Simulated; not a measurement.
The calculation used an electronic-structure code, DFT PBE, scalar-relativistic, plane waves, PAW. All cells share a 420 eV cutoff and Γ-centred k meshes spaced at most about 0.3 Å⁻¹ (about 0.25 or finer for metals, 2π included). No spin polarisation.

Each guess is relaxed in cell and atoms at zero pressure, on a coarse mesh first where it starts far from rest and then on a converged one. The steps can't lower the symmetry of the start, but it can rise. Energies are static (0 K, no zero-point motion).

Two unrelaxed guesses for BeTeS3:

A.

```cif
data_structure
_symmetry_space_group_name_H-M 'Cmmm'
_symmetry_Int_Tables_number 65
_cell_length_a 4.7933
_cell_length_b 6.0229
_cell_length_c 7.7353
_cell_angle_alpha 90.000
_cell_angle_beta 90.000
_cell_angle_gamma 90.000
_cell_volume 223.32
loop_
_atom_site_label
_atom_site_type_symbol
_atom_site_symmetry_multiplicity
_atom_site_Wyckoff_symbol
_atom_site_fract_x
_atom_site_fract_y
_atom_site_fract_z
_atom_site_occupancy
Be1 Be 2 b 0.50000 0.00000 0.00000 1
Te1 Te 2 a 0.00000 0.00000 0.00000 1
S1 S 4 j 0.50000 0.15800 0.50000 1
S2 S 2 d 0.00000 0.00000 0.50000 1
```

B.

```cif
data_structure
_symmetry_space_group_name_H-M 'P6/mmm'
_symmetry_Int_Tables_number 191
_cell_length_a 6.4486
_cell_length_b 6.4486
_cell_length_c 6.6256
_cell_angle_alpha 90.000
_cell_angle_beta 90.000
_cell_angle_gamma 120.000
_cell_volume 238.61
loop_
_atom_site_label
_atom_site_type_symbol
_atom_site_symmetry_multiplicity
_atom_site_Wyckoff_symbol
_atom_site_fract_x
_atom_site_fract_y
_atom_site_fract_z
_atom_site_occupancy
Be1 Be 2 c 0.33333 0.66667 0.00000 1
Te1 Te 2 d 0.33333 0.66667 0.50000 1
S1 S 4 h 0.33333 0.66667 0.77375 1
S2 S 1 b 0.00000 0.00000 0.50000 1
S3 S 1 a 0.00000 0.00000 0.00000 1
```

Question: Where do they end, and which end is lower?

Answer: B ends lower, by 91 meV/atom. A: Cmmm at 22.3 Å³/atom → Cmmm at 20.6 Å³/atom; B: P6/mmm at 23.9 Å³/atom → P6/mmm at 27.1 Å³/atom. The shortest distance is 2.34 Å (Be–Te) in the end of A and 1.97 Å (Be–S) in the end of B. The end of A holds S–S nets (shortest 2.39 Å); the end of B holds Te–Te nets (shortest 2.83 Å). End of A. Conventional cell: a = 4.685 Å, b = 8.385 Å, c = 5.256 Å. Be is surrounded by 2 Te at 2.34 Å; around Te lie 2 Be at 2.34 Å and 2 S at 2.63 Å; S on a site of symmetry m2m is surrounded by 3 S at 2.39–2.41 Å and 2 S at 2.96 Å; 1 more site not described. End of B. Conventional cell: a = 4.908 Å, c = 12.965 Å. Be has 2 S at 1.97 Å, 3 Be at 2.83 Å and 3 S at 2.83 Å; Te is surrounded by 3 Te at 2.83 Å and 3 S at 2.83 Å; around S on a site of symmetry 3m lies 1 Be at 1.97 Å; 2 more sites not described.

Ends held by symmetry can be saddle points. Neither end is the lowest form computed: that has space group P-6m2 (No. 187) and lies 0.57 eV/atom below the better end. Even the lowest of the cells shown lies +0.45 eV/atom against the elements. Weakly bound directions are ill-defined at this level, which has no dispersion term (P6/mmm), and this can change margins and order among such cells. These runs have no spin–orbit coupling, which can matter for Te. Some types were kept out of the candidates beforehand, so the set may lack a known form.
